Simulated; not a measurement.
# Ti and W on the sites of tungsten carbide: ordering energies of Ti2WC3

Method: DFT PBE, scalar-relativistic, plane waves, PAW. Settings: cutoff 420 eV, Γ-centred meshes spaced at most about 0.3 Å⁻¹, and about 0.25 Å⁻¹ or finer for metals (2π included), Gaussian smearing. No spin polarisation.

All energies are static (0 K, no zero-point motion). Each row is a relaxed arrangement of Ti and W on shared sites of the tungsten carbide type. The column n gives the unlike atoms among the 8 nearest shared sites, averaged over those sites; energies count from the lowest row.

| row | space group | source | atoms | n (of 8) | V (Å³/atom) | gap on mesh (eV) | ΔE (meV/atom) |
| --- | --- | --- | --- | --- | --- | --- | --- |
| 1 | P-6m2 (No. 187) | invented | 6 | 1.33 | 10.69 | 0 | 0.0 |
| 2 | P-62m (No. 189) | invented | 6 | 4.00 | 10.75 | 0 | ? |
| 3 | R32 (No. 155) | invented | 6 | 5.33 | 10.71 | 0 | 59.8 |

The cell of row 2:

```xyz
6
Lattice="5.1811 0.0000 0.0000 -2.5905 4.4869 0.0000 0.0000 0.0000 2.7756" Properties=species:S:1:pos:R:3 pbc="T T T"
Ti    2.5905    1.4956    0.0000
Ti    0.0000    2.9913    0.0000
W     0.0000    0.0000    0.0000
C    -1.7625    3.0527    1.3878
C     3.5250    0.0000    1.3878
C     0.8281    1.4342    1.3878
```

**Question.** Take rows 1 and 3 to fix a model with nearest pairs alone, and estimate the missing value.

**Answer.** The slope is (59.8 − 0.0)/(5.33 − 1.33) = 14.9 meV/atom for each unlike neighbour. At n = 4.00 that gives 0.0 + (14.9) × (4.00 − 1.33) = 39.8 meV/atom. The computed value is 51.9 meV/atom, so the model is off by -12.1. Nearest pairs aren't enough here: farther pairs and the strain of relaxing around atoms of unlike size count too.

For metals, differences of a few meV/atom aren't resolved. These runs have no spin–orbit coupling, which can matter for W. A magnetic state wasn't ruled out in cells without spin, among them P-62m. The lowest form computed is outside the table: P-3m1, 0.43 eV/atom below the lowest row. Only small cells were tried; in real samples the shared sites are often disordered. Some types were kept out of the candidates beforehand, so the set may lack a known form.

Wall times, where recorded: PBE cell relaxation (4 runs, 6 atoms), 45 s to 2.8 min each; PBE phonon run, 8.4 min. They ran on one thread of Intel Xeon Platinum 8259CL (Skylake/Cascade Lake). Launch command: `dft run input.yaml --threads 1 --pin off --max-ram 2560MiB --backend cpu --events-out ev --progress --plain --runs-dir out`. Each time covers all that its run computed. The hosts were shared, and the program was a development build.
